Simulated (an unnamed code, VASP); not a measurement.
**Zr3O in VASP and in the unnamed code**

```xyz
4
Lattice="4.2068 0.0000 0.0000 0.0000 4.2068 0.0000 0.0000 0.0000 4.2068" Properties=species:S:1:pos:R:3 pbc="T T T"
Zr    0.0000    2.1034    2.1034
Zr    2.1034    0.0000    2.1034
Zr    2.1034    2.1034    0.0000
O     0.0000    0.0000    0.0000
```

Alike in both runs: functional PBE; k mesh 4 × 4 × 4; occupations gaussian, width 0.1 eV; no spin polarisation.

The unnamed code relaxed the structure, and its values are those at the end. VASP's run is a single point on that final structure, the one shown.

|  | VASP | unnamed code |
| --- | --- | --- |
| version | VASP 6.6.1 | unnamed code |
| potentials or method | VASP PAW PBE potentials, release 64 (Zr_sv, O) | scalar-relativistic, plane waves, PAW |
| plane-wave cutoff (eV) | 520 | 420 |
| valence electrons in the cell | 42 | 42 |

```csv
,VASP,unnamed code,unnamed code less VASP
gap on the k mesh at the Fermi level (eV),none,none,-
pressure (GPa),-0.2,-0.3,-0.04
```

A gap of «none» marks a metal or a gap that the smearing closes.

Caveats: the k mesh is coarse (spacing up to 0.37 Å⁻¹), so the values aren't converged.

How long it took:

- unnamed code: 5 s of wall time on 1 thread of an Arm Neoverse V2, started by `dft run input.yaml --threads 1 --pin off --max-ram 2560MiB --backend cpu --events-out ev --progress --plain --runs-dir out`.

Each run was timed once on a host shared with other jobs, which can slow it. The unnamed code's time covers its whole relaxation, of 4 steps. The unnamed code was a development build. These times show the scale of the cost.
